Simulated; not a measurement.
## PbS with Sb replacing S — gradients around a point defect

Defect: Sb replacing S, cell charge -1, 54 atoms; a supercell of PbS (rock salt type, Fm-3m) built from a COD entry, with the ions relaxed around the defect (PBE).

Space group Fm-3m (No. 225); a = 17.7945 Å.

| site | Wyckoff | site symmetry | x | y | z |
| --- | --- | --- | --- | --- | --- |
| Pb1 | 32f | .3m | 0.3338 | 0.8338 | 0.8338 |
| Pb2 | 24e | 4m.m | 0.5000 | 0.0000 | 0.8299 |
| Pb6 | 48h | m.m2 | 0.8339 | 0.1661 | 0.0000 |
| Pb27 | 4a | m-3m | 0.0000 | 0.5000 | 0.5000 |
| Sb | 4b | m-3m | 0.5000 | 0.0000 | 0.0000 |
| S29 | 48i | m.m2 | 0.6678 | 0.1678 | 0.0000 |
| S32 | 32f | .3m | 0.8330 | 0.1670 | 0.1670 |
| S42 | 24e | 4m.m | 0.0000 | 0.5000 | 0.3365 |

One atom of each set is listed; the run and its k-mesh use a cell of 54 atoms with edges of 12.58, 12.58, 12.58 Å.

Computed with an electronic-structure code: DFT, r2SCAN, plane waves and PAW, scalar-relativistic, 500 eV cutoff, Γ-centred 2×2×2 k-points, Fermi–Dirac smearing 0.01 eV, cell charge -1.

C_Q = eQV_zz/h, which is 24.18 MHz for Q = 1 b and V_zz = 10²¹ V/m²; η = (V_xx − V_yy)/V_zz.

Moments used: Q(121Sb) = -543.0 mb; Q(33S) = -69.40 mb. A dash for C_Q marks nuclei without such a moment.

Problem. What gradients do the nuclei at and around the defect feel?

Solution. The run is not spin-polarised.

```json
{"site": "Sb", "atoms alike": "1", "distance (Å)": "0.00", "V_zz (10²¹ V/m²)": "0.00", "η": "–", "C_Q (MHz)": "0"}
{"site": "Pb2", "atoms alike": "6", "distance (Å)": "3.03", "V_zz (10²¹ V/m²)": "-32.9", "η": "0.00", "C_Q (MHz)": "–"}
{"site": "S29", "atoms alike": "12", "distance (Å)": "4.22", "V_zz (10²¹ V/m²)": "-0.71", "η": "0.04", "C_Q (MHz)": "1.19"}
{"site": "Pb1", "atoms alike": "8", "distance (Å)": "5.12", "V_zz (10²¹ V/m²)": "0.24", "η": "0.00", "C_Q (MHz)": "–"}
{"site": "S42", "atoms alike": "6", "distance (Å)": "5.99", "V_zz (10²¹ V/m²)": "-0.91", "η": "0.00", "C_Q (MHz)": "1.52"}
{"site": "Pb6", "atoms alike": "12", "distance (Å)": "6.64", "V_zz (10²¹ V/m²)": "2.35", "η": "0.81", "C_Q (MHz)": "–"}
{"site": "S32", "atoms alike": "8", "distance (Å)": "7.26", "V_zz (10²¹ V/m²)": "-0.008", "η": "0.00", "C_Q (MHz)": "0.013"}
{"site": "Pb27", "atoms alike": "1", "distance (Å)": "8.90", "V_zz (10²¹ V/m²)": "0.00", "η": "–", "C_Q (MHz)": "–"}
```

In the pure host every site is cubic and has no gradient, so all of these come from the defect and its images; values under about 0.05 can also be noise of the relaxation.

The impurity has 6 Pb at 3.03 Å.

The defect repeats with the cell of 54 atoms, so it feels its images. Pb6, S32 and Pb27 lie about as near to a second image as to the first, so V_zz and η there (zeros too) aren't those beside a lone defect. The relaxation keeps the site symmetry m-3m of the start, so the impurity can't leave its site; a start off the site could end lower. A uniform background compensates the cell's charge. Spin–orbit coupling is left out, which by the program's warning shifts gradients at and beside heavy atoms such as Pb by some per cent, and by up to a factor of two. With a gap of 0.4 eV on this mesh, small gradients can still move by 0.1 × 10²¹ V/m² or more as the k-mesh gets denser.

Hardware: 4 threads of Intel Xeon Platinum 8488C (Sapphire Rapids) (x86_64; 4 cores open to the job, memory cap 8.0 GiB, no GPU), a shared host with a load of 0.5 a core. Wall time 68 s, CPU time 4 min, peak memory 6.3 GiB.
